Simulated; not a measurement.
Theory: DFT PBE, scalar-relativistic, plane waves, PAW. Cutoff 420 eV, Γ-centred meshes of about 0.25 Å⁻¹ or finer for metals and 0.3 Å⁻¹ for insulators (2π included), Gaussian smearing. No spin polarisation.

Temperature and zero-point effects are left out.

Two relaxed structures of In5TeMo2:

A.

```xyz
16
Lattice="6.9313 0.0000 0.0000 0.0000 7.1362 0.0000 0.0000 0.0000 8.1165" Properties=species:S:1:pos:R:3 pbc="T T T"
In    0.0000    3.5681    4.0583
In    2.2504    4.7919    6.1300
In    4.6809    2.3444    6.1300
In    2.2504    4.7919    1.9865
In    4.6809    2.3444    1.9865
In    3.4657    0.0000    0.0000
In    5.7161    5.9125    6.0448
In    5.7161    5.9125    2.0718
In    1.2152    1.2237    2.0718
In    1.2152    1.2237    6.0448
Te    3.4657    0.0000    4.0583
Te    0.0000    3.5681    0.0000
Mo    6.0470    0.9401    4.0583
Mo    0.8843    6.1962    4.0583
Mo    4.3499    4.5082    0.0000
Mo    2.5814    2.6280    0.0000
```

B.

```xyz
16
Lattice="4.9510 -4.9694 0.0000 4.9510 4.9694 0.0000 0.0000 0.0000 8.1466" Properties=species:S:1:pos:R:3 pbc="T T T"
In    2.4755   -2.4847    4.0733
In    2.4755    2.4847    4.0733
In    4.9510    1.6801    2.0808
In    4.9510    1.6801    6.0658
In    4.9510   -1.6801    2.0808
In    4.9510   -1.6801    6.0658
In    1.7732    0.0000    2.1814
In    1.7732    0.0000    5.9652
In    8.1289    0.0000    2.1814
In    8.1289    0.0000    5.9652
Te    2.4755    2.4847    0.0000
Te    2.4755   -2.4847    0.0000
Mo    4.9510   -3.6745    4.0733
Mo    4.9510    3.6745    4.0733
Mo    3.6621    0.0000    0.0000
Mo    6.2399    0.0000    0.0000
```

Question: Which placement of the atoms is lower in energy, and by how much?

Answer: A is lower, by 11 meV/atom. The two share one framework of sites and differ in which element sits where. A has space group Pnnm (No. 58), 25.1 Å³/atom and no gap on its mesh; B has space group Cmmm (No. 65), 25.1 Å³/atom and no gap. Counting In or Mo atoms around Te (for each partner element, those within 1.25 times its shortest distance or 1.15 times the sum of covalent radii, where it is the nearest in units of that sum or under 1.3; a plus sign parts groups by distance over the sum of covalent radii), A has Te 2+8 and B has Te 2+8+2. Even the lower one lies +0.08 eV/atom against the reference forms of the elements (uncorrected), so neither is stable at this level. Both come from trial cells of a structure search.

For metals, differences of a few meV/atom aren't resolved. These runs have no spin–orbit coupling, which can matter for Te. Cells relaxed within their symmetry can be saddle points.

Of two of the runs behind this (PBE cell relaxation; inputs of 16 atoms), the shorter took 12 min of wall time and the longer 16 min, on one thread of Arm Neoverse V1. Launch command: `dft run input.yaml --threads 1 --pin off --max-ram 2560MiB --backend cpu --events-out ev --progress --plain --runs-dir out`. The hosts were shared with other jobs. The program was a development build.
